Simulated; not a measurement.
# Calculated electrostatic potentials at the Si nuclei for Ta5Si3

Cell: a COD entry, ions relaxed with PBE at fixed cell.

```
Ta Si
1.0
    -3.25850    3.25850    5.93650
     3.25850   -3.25850    5.93650
     3.25850    3.25850   -5.93650
Ta Si
10 6
Direct
  0.81498 0.31498 0.82926
  0.31498 0.48571 0.50000
  0.48571 0.98571 0.17074
  0.98571 0.81498 0.50000
  0.68502 0.51429 0.50000
  0.18502 0.68502 0.17074
  0.01429 0.18502 0.50000
  0.51429 0.01429 0.82926
  0.00000 0.00000 0.00000
  0.50000 0.50000 0.00000
  0.25000 0.25000 0.00000
  0.75000 0.75000 0.00000
  0.86988 0.36988 0.23977
  0.36988 0.13012 0.50000
  0.13012 0.63012 0.76023
  0.63012 0.86988 0.50000
```

Atoms are numbered from 1 in the order listed; like atoms form one site, named after its first atom.

Method: Kohn–Sham DFT, r2SCAN, plane waves and PAW, scalar-relativistic, 500 eV cutoff, Γ-centred 8×8×8 k-points, Fermi–Dirac smearing 0.05 eV.

The potential at a nucleus is that of all electrons and the other nuclei. A higher potential binds the core electrons more strongly, so differences between sites of one element are the initial-state part of core-level shifts.

Q: Rank the Si sites by the potential at the nucleus, lowest first, and give each against the lowest.
A. atom 13: 1 Si at 2.40 Å, 8 Ta at 2.56–2.63 Å
B. atom 11: 10 Ta at 2.71–2.97 Å

A: A (0.00 V), B (0.58 V).

The run behind this (16 atoms in its input) took 42 s of wall time on 4 threads of Intel Xeon Platinum 8488C (Sapphire Rapids), with a peak memory of 2.5 GiB. Command: `dft run input.yaml --threads 4 --pin off --max-ram 8192MiB --backend cpu --events-out ev --progress --plain --runs-dir out`. The host was shared, so the time is rough. The program was a development build.
